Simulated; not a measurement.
Computed with DFT PBE, scalar-relativistic, plane waves, PAW. Cutoff 420 eV, Γ-centred meshes of about 0.25 Å⁻¹ or finer for metals and 0.3 Å⁻¹ for insulators (2π included), Gaussian smearing. No spin polarisation.

Temperature and zero-point effects are left out.

Two relaxed structures of LuIn₂SiAu₂:

A.

Space group P4/mmm (No. 123). a = 3.554 Å, b = 3.554 Å, c = 10.236 Å, α = 90.00°, β = 90.00°, γ = 90.00°
| atom | site | symmetry | x | y | z |
| --- | --- | --- | --- | --- | --- |
| Lu | 1a | 4/mmm | 0.0000 | 0.0000 | 0.0000 |
| In | 2g | 4mm | 0.0000 | 0.0000 | 0.6613 |
| Si | 1d | 4/mmm | 0.5000 | 0.5000 | 0.5000 |
| Au | 2h | 4mm | 0.5000 | 0.5000 | 0.8389 |

B.

Space group P-4m2 (No. 115). a = 4.514 Å, b = 4.514 Å, c = 6.866 Å, α = 90.00°, β = 90.00°, γ = 90.00°
```
atom  site  symmetry       x       y       z
  Lu    1a      -4m2  0.0000  0.0000  0.0000
  In    1c      -4m2  0.5000  0.5000  0.5000
  In    1d      -4m2  0.0000  0.0000  0.5000
  Si    1b      -4m2  0.5000  0.5000  0.0000
  Au    2g      2mm. 0.5000  0.0000  0.7646
```

Problem. Which is lower in energy, and by how much?

Solution. B is lower, by 104 meV/atom. A has space group P4/mmm (No. 123), 21.5 Å³/atom and no gap on its mesh; B has space group P-4m2 (No. 115), 23.3 Å³/atom and no gap. Counting Au, In or Lu atoms around Si (for each partner element, those within 1.25 times its shortest distance or 1.15 times the sum of covalent radii, where it is the nearest in units of that sum or under 1.3; the shortest distance is added where it exceeds 1.18 times the sum of covalent radii), A has Si 8 from 3.0 Å and B has Si 8. The lower one is the more open, so pressure narrows the difference. In A, around Lu lie 8 Au at 3.01 Å, 2 In at 3.47 Å and 4 Lu at 3.55 Å; around In lie 4 Si at 3.01 Å, 4 Au at 3.10 Å, 1 In at 3.30 Å, 1 Lu at 3.47 Å and 4 In at 3.55 Å; around Si lie 8 In at 3.01 Å, 2 Au at 3.47 Å and 4 Si at 3.55 Å; Au is surrounded by 4 Lu at 3.01 Å, 4 In at 3.10 Å, 1 Au at 3.30 Å, 1 Si at 3.47 Å and 4 Au at 3.55 Å. In B, around Lu lie 4 Au at 2.78 Å, 4 Si at 3.19 Å and 2 In at 3.43 Å; In on its first site is surrounded by 4 Au at 2.90 Å, 4 In at 3.19 Å and 2 Si at 3.43 Å; Si has 4 Au at 2.78 Å, 4 Lu at 3.19 Å and 2 In at 3.43 Å; Au is surrounded by 2 Lu at 2.78 Å, 2 Si at 2.78 Å and 4 In at 2.90 Å; 1 more site not described. Both come from trial cells of a structure search, whose lowest cell (P-4m2, 21.6 Å³/atom) lies 31 meV/atom below the lower of the two.

Spin–orbit coupling, which can matter for Au, is left out. Cells relaxed within their symmetry can be saddle points. Some structure types and database cells were kept out of the candidates from the start, so a known form may be missing.

Cost: 3 of the runs behind this (PBE cell relaxation; inputs of 6 atoms) needed 49 s to 2.1 min of wall time each, on one thread of AMD EPYC 9R45 (Zen 5). Launch command: `dft run input.yaml --threads 1 --pin off --max-ram 2560MiB --backend cpu --events-out ev --progress --plain --runs-dir out`. The hosts were shared with other jobs. The program was a development build.
